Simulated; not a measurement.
The calculation used DFT PBE, scalar-relativistic, plane waves, PAW. All cells share a 420 eV cutoff and Γ-centred k meshes spaced about 0.3 Å⁻¹ or finer (0.25 for metals, 2π included). Collinear spin in cells that started with moments and kept them past the coarse steps, no spin elsewhere.

Temperature and zero-point effects are left out. All come from trial cells, and lower structures may exist.

Task: Order these relaxed structures of Ni₃RuN₃ by energy, lowest first, with the energy over the lowest of them.
A. Space group P4mm (No. 99), tetragonal, a = 3.744 Å, c = 5.148 Å. Ni on a site of symmetry 2mm is surrounded by 3 N at 1.89–1.99 Å, 6 Ni at 2.65–2.66 Å and 2 Ru at 2.84 Å; Ni on a site of symmetry 4mm has 4 N at 1.87 Å, 4 Ni at 2.66 Å and 4 Ru at 2.88 Å; around Ru lie 1 N at 1.87 Å, 4 N at 2.13 Å and 8 Ni at 2.84–2.88 Å; N on a site of symmetry 2mm has 2 Ni at 1.87 Å, 1 Ni at 1.99 Å and 2 Ru at 2.13 Å; 1 more site not described.
B. Space group P4/mmm (No. 123), tetragonal, a = 2.885 Å, c = 7.835 Å. Ni on a site of symmetry 4mm is surrounded by 5 N at 2.04–2.06 Å and 4 Ru at 2.76 Å; around Ni on a site of symmetry 4/mmm lie 6 N at 1.98–2.04 Å; around Ru lie 2 N at 1.94 Å and 8 Ni at 2.76 Å; N on a site of symmetry 4mm is surrounded by 1 Ru at 1.94 Å and 5 Ni at 1.98–2.04 Å; 1 more site not described.

Result: A (0 meV/atom), B (135 meV/atom). Forms: A P4mm; B P4/mmm. Counting N atoms around Ni and Ru (those within 1.25 times the shortest such distance or 1.15 times the sum of covalent radii; a plus sign parts nearer from farther groups; a slash parts the counts of unlike sites): A has Ni 3/4, Ru 1+4; B has Ni 5/6, Ru 2. Even the lowest lies +0.38 eV/atom against the elements.

With atoms moved at random, P4mm came back. Without a clear test, and held by symmetry: P4/mmm. Some types were kept out of the candidates beforehand, so the set may lack a known form.

Timing: 4 of the runs behind this (inputs of 7 atoms; 1 unconverged or failed) lasted 91 s to 3.4 min of wall time each, on one thread of Arm Neoverse V2. Launch command: `dft run input.yaml --threads 1 --pin off --max-ram 2560MiB --backend cpu --events-out ev --progress --plain --runs-dir out`. The hosts were shared, and the program was a development build.
